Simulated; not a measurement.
Level of theory: DFT PBE, scalar-relativistic, plane waves, PAW. All cells share a 420 eV cutoff and Γ-centred k meshes spaced about 0.3 Å⁻¹ or finer (0.25 for metals, 2π included). No spin polarisation.

Structures of BeAl4Tl2, relaxed with PBE:

A.

Space group P2/m (No. 10). a = 5.462 Å, b = 3.971 Å, c = 6.793 Å, α = 90.00°, β = 92.78°, γ = 90.00°
```csv
atom,site,symmetry,x,y,z
Be,1c,2/m,0.0000,0.0000,0.5000
Al,2n,m,0.2390,0.5000,0.4119
Al,2m,m,0.6081,0.0000,0.3201
Tl,1a,2/m,0.0000,0.0000,0.0000
Tl,1e,2/m,0.5000,0.5000,0.0000
```

B.

Space group P6/mmm (No. 191). a = 4.524 Å, b = 4.524 Å, c = 10.146 Å, α = 90.00°, β = 90.00°, γ = 120.00°
| atom | site | symmetry | x | y | z |
| --- | --- | --- | --- | --- | --- |
| Be | 1a | 6/mmm | 0.0000 | 0.0000 | 0.0000 |
| Al | 4h | 3m. | 0.3333 | 0.6667 | 0.1306 |
| Tl | 2e | 6mm | 0.0000 | 0.0000 | 0.6842 |

With PBE the energies per atom relative to A are: B +77 meV.

Question: What do the differences become with r2SCAN (500 eV) at these PBE geometries?

Answer: The order stays A < B.

```json
{"cell": "A", "group": "P2/m", "coarse PBE screen (meV/atom, to 10)": "0", "PBE, fine mesh (meV/atom)": "0", "r2SCAN at the PBE cell (meV/atom)": "0", "r2SCAN pressure (GPa)": "-1.2", "gap PBE (eV)": "0.00", "gap r2SCAN (eV)": "0.00"}
{"cell": "B", "group": "P6/mmm", "coarse PBE screen (meV/atom, to 10)": "60", "PBE, fine mesh (meV/atom)": "77", "r2SCAN at the PBE cell (meV/atom)": "85", "r2SCAN pressure (GPa)": "-1.2", "gap PBE (eV)": "0.00", "gap r2SCAN (eV)": "0.00"}
```

Energies count from A, gaps are read on the mesh, and pressure is positive in compression.

Even the lowest cell shown lies +0.28 eV/atom against the elements' standard structures at this level. These runs have no spin–orbit coupling, which can matter for Tl. Cells relaxed within their symmetry can be saddle points.

Wall times with 7 atoms in the input, where recorded: r2SCAN single point (2 runs), 1.8 to 2.4 min each on one thread; PBE cell relaxation (2 runs), 2.4 to 6 min each on 1 to 4 threads. They ran on AMD EPYC 7571. Launch command of the longest: `dft run input.yaml --threads 1 --pin off --max-ram 2560MiB --backend cpu --events-out ev --progress --plain --runs-dir out`. This isn't a like-for-like benchmark. The hosts were shared, and the program was a development build.
